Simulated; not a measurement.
# Energy ranking of Mg3ZrN2 structures

All numbers below come from an electronic-structure code, DFT PBE, scalar-relativistic, plane waves, PAW. All cells share a 420 eV cutoff and Γ-centred k meshes spaced at most about 0.3 Å⁻¹ (about 0.25 or finer for metals, 2π included). Spin is collinear in cells that carry moments; the others ran without spin or lost their moments.

Energies over the elements count from the elements' standard structures at the same level (N₂ as a molecule), with no fitted energy shifts.

These are static total energies at zero pressure. Larger cells and other orderings weren't all tried, so the list isn't exhaustive. For metals, differences of a few meV/atom aren't resolved. Another magnetic order may lie lower.

Invented guesses were relaxed alike, and ends that match in structure, energy and magnetic state were merged. ΔE counts from the first row. Coordination counts N atoms around Mg and Zr (those within 1.25 times the shortest such distance or 1.15 times the sum of covalent radii, 1.27 where that leaves under three; a plus sign parts nearer from farther groups; the shortest distance is added where it exceeds 1.18 times the sum of covalent radii; a slash parts the counts of unlike sites). The ends were matched against large subsets of the Crystallography Open Database and the Materials Project, so a missing match doesn't prove that a structure is unreported.

```csv
#,reached from,type and space group,atoms,Å³/atom,coordination,ΔE (meV/atom),gap on mesh (eV),moments,in databases
1,a cell proposed by chemical analogy,P-3m1 (No. 164),6,15.4,"Mg 3/6+6 from 4.3 Å, Zr 6",0,0.00,none,no match
2,a cell proposed by chemical analogy,R-3m (No. 166),6,15.3,"Mg 2 from 3.8 Å/3, Zr 6",2,0.00,none,no match
3,a cell proposed by chemical analogy,P-6m2 (No. 187),6,15.3,"Mg 3/6+6 from 4.3 Å, Zr 6",70,0.00,none,no match
4,random cell,I4/mmm (No. 139),6,14.8,"Mg 2/4, Zr 4",168,0.00,none,no match
5,NdB2Ir3 type (P6/mmm),P6/mmm (No. 191),6,13.4,"Mg 4, Zr 6 from 3.2 Å",682,0.00,none,no match
6,random cell,P6/mmm (No. 191),6,15.2,"Mg 4, Zr 12 from 3.8 Å",1196,0.00,"parallel, 0.4 μB",no match
7,random cell,P6/mmm (No. 191),6,33.2,"Mg 2/6 from 3.7 Å, Zr 2",1372,0.00,none,no match
```

The first two are tied within the noise. The first: Space group P-3m1 (No. 164), trigonal, a = 3.213 Å, c = 10.314 Å. Mg on a site of symmetry 3m is surrounded by 3 N at 2.23 Å, 3 Zr at 3.13 Å and 9 Mg at 3.21–3.22 Å; Mg on a site of symmetry -3m is surrounded by 12 Mg at 3.21–3.22 Å; Zr is surrounded by 6 N at 2.26 Å, 6 Mg at 3.13 Å and 6 Zr at 3.21 Å; N has 3 Mg at 2.23 Å and 3 Zr at 2.26 Å. Its energy over the elements is −0.84 eV/atom. Whether it is stable depends on the other phases of the system, which aren't compared here. An observed structure of this formula, if there is one, may be missing.

```cif
data_structure
_symmetry_space_group_name_H-M 'P-3m1'
_symmetry_Int_Tables_number 164
_cell_length_a 3.2132
_cell_length_b 3.2132
_cell_length_c 10.3145
_cell_angle_alpha 90.000
_cell_angle_beta 90.000
_cell_angle_gamma 120.000
_cell_volume 92.23
loop_
_atom_site_label
_atom_site_type_symbol
_atom_site_symmetry_multiplicity
_atom_site_Wyckoff_symbol
_atom_site_fract_x
_atom_site_fract_y
_atom_site_fract_z
_atom_site_occupancy
Mg1 Mg 2 d 0.66667 0.33333 0.24473 1
Mg2 Mg 1 b 0.00000 0.00000 0.50000 1
Zr1 Zr 1 a 0.00000 0.00000 0.00000 1
N1 N 2 d 0.33333 0.66667 0.12513 1
```

The second: Space group R-3m (No. 166), trigonal, a = 3.210 Å, c = 30.861 Å. Around Mg on a site of symmetry 3m lie 3 N at 2.22 Å, 3 Zr at 3.13 Å and 9 Mg at 3.21 Å; Mg on a site of symmetry -3m has 12 Mg at 3.21 Å; Zr is surrounded by 6 N at 2.26 Å, 6 Mg at 3.13 Å and 6 Zr at 3.21 Å; N has 3 Mg at 2.22 Å and 3 Zr at 2.26 Å. Counting N atoms around Mg and Zr, the first has Mg 3/6+6 from 4.3 Å, Zr 6 and the second has Mg 2 from 3.8 Å/3, Zr 6. Cells relaxed within their symmetry can be saddle points.

```
Mg Zr N
1.0
     1.60493    0.92661   10.28684
    -1.60493    0.92661   10.28684
     0.00000   -1.85322   10.28684
Mg Zr N
3 1 2
Direct
  0.74839 0.74839 0.74839
  0.25161 0.25161 0.25161
  0.50000 0.50000 0.50000
  0.00000 0.00000 0.00000
  0.62462 0.62462 0.62462
  0.37538 0.37538 0.37538
```
